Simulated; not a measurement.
**ZrRu: rattling a relaxed structure**

It comes from a database structure that was distorted and then relaxed.

All numbers below come from DFT PBE, scalar-relativistic, plane waves, PAW. Plane waves to 420 eV, a k mesh through Γ of 18×18×18 on the computed 2-atom cell and Gaussian smearing (0.10 eV); no spin polarisation.

The cell below (2 atoms, space group Pm-3m (No. 221)) is relaxed within its symmetry.

```
Zr Ru
1.0
     3.26991    0.00000    0.00000
     0.00000    3.26991    0.00000
     0.00000    0.00000    3.26991
Zr Ru
1 1
Direct
  0.50000 0.50000 0.50000
  0.00000 0.00000 0.00000
```

For the test a repeat of it with 4 atoms (edges 3.27, 3.27, 6.54 Å) was strained at random (σ = 1.5 % a component), the atoms were moved at random (σ = 0.05 Å), and all was relaxed again on a coarse 6×6×4 mesh (in the run’s order of axes) with 0.20 eV smearing, with no symmetry imposed.

Problem. Does it come back?

Solution. It returns, within 1 meV/atom of the unmoved cell on that mesh and with the same symmetry when read at 0.1 Å. No instability shows in this cell; modes of other wave vectors, which need another repeat, aren't tested.

Wall-clock times, where recorded: PBE single point (4 atoms), 7.8 s; PBE cell relaxation (2 runs, 2 to 4 atoms), 58 s to 2.7 min each. They ran on one thread of Arm Neoverse N1. The times give a sense of scale, and aren't a controlled comparison. The hosts were shared, so the times are rough. The program was a development build.
